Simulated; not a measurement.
# La3Tl (antiAuCu3): zero-pressure volume and bulk modulus with RPBE

Aim: take the cell of La3Tl (antiAuCu3) to zero pressure with RPBE, then fit an equation of state.

Computed with an electronic-structure code (DFT RPBE, scalar-relativistic, plane waves, PAW, unless a step's input says otherwise).

## 1. The structure to begin with

It takes space group Pm-3m (No. 221, cubic). Conventional cell: a = 5.060 Å, b = 5.060 Å, c = 5.060 Å, α = 90.00°, β = 90.00°, γ = 90.00°. La (site symmetry 4/mmm) has 8 La at 3.58 Å and 4 Tl at 3.58 Å as nearest neighbours. Around Tl (site symmetry m-3m) lie 12 La at 3.58 Å.

Structure file:

```cif
data_structure
_symmetry_space_group_name_H-M 'Pm-3m'
_symmetry_Int_Tables_number 221
_cell_length_a 5.0600
_cell_length_b 5.0600
_cell_length_c 5.0600
_cell_angle_alpha 90.000
_cell_angle_beta 90.000
_cell_angle_gamma 90.000
_cell_volume 129.55
loop_
_atom_site_label
_atom_site_type_symbol
_atom_site_symmetry_multiplicity
_atom_site_Wyckoff_symbol
_atom_site_fract_x
_atom_site_fract_y
_atom_site_fract_z
_atom_site_occupancy
La1 La 3 c 0.00000 0.50000 0.50000 1
Tl1 Tl 1 a 0.00000 0.00000 0.00000 1
```

An earlier run on this cell at PBE gave 0.42 GPa at 32.389 Å³/atom (6×6×6 mesh), a metal on this mesh.

## 2. At the given cell

The input, input.yaml:

```yaml
crystal:
  lattice:
    - [5.0600023955, 0.0, 0.0]
    - [0.0, 5.0600023955, 0.0]
    - [0.0, 0.0, 5.0600023955]
  atoms:
    - { symbol: La, position: [0.0, 0.5, 0.5] }
    - { symbol: La, position: [0.5, 0.5, 0.0] }
    - { symbol: La, position: [0.5, 0.0, 0.5] }
    - { symbol: Tl, position: [0.0, 0.0, 0.0] }
basis:
  ecutwfc: 420
  ecutrho_ratio: 4
kpoints:
  mp_grid: { grid: [6, 6, 6] }
hamiltonian:
  xc: rpbe
scf:
  occupations: { method: gaussian, width: 0.05 }
output:
  forces: true
  stress: true
  eigenvalues: true
```

The run is started by

```bash
$ dft run input.yaml --threads 4 --pin off --max-ram 6144MiB --backend cpu --events-out ev --progress --plain --runs-dir out
```

Further steps of the session: A step to a new volume; A step to a new volume; Volume × 0.98 of the new zero; Volume × 1.02 of the new zero; Volume × 0.96 of the new zero; Volume × 1.04 of the new zero.

Before running it: what results should come out? Wanted: V0; B0; gap on the mesh.

**Answer**, as computed:

| quantity | value |
| --- | --- |
| V0 | 34.134 Å³/atom |
| B0 | 33 GPa |
| gap on the mesh | none (metal) |
| time in all | 16 s |

RPBE puts the minimum at 34.13 Å³/atom, +5.4 % from the cell given, which stood at 0.4 GPa under PBE, with a bulk modulus of 33 GPa. The PAW datasets were made for PBE. Spin–orbit coupling is left out, though the cell holds Tl; in elements this heavy it can shift levels and gaps by tenths of an eV.

Wall-clock times with 4 atoms in the input, where recorded: RPBE single point (7 runs), 1.9 to 2.6 s each; PBE single point, 6.2 s. They ran on 4 threads of Intel Xeon Platinum 8259CL (Skylake/Cascade Lake). Each time covers all that its run computed. The hosts were shared, and the program was a development build.
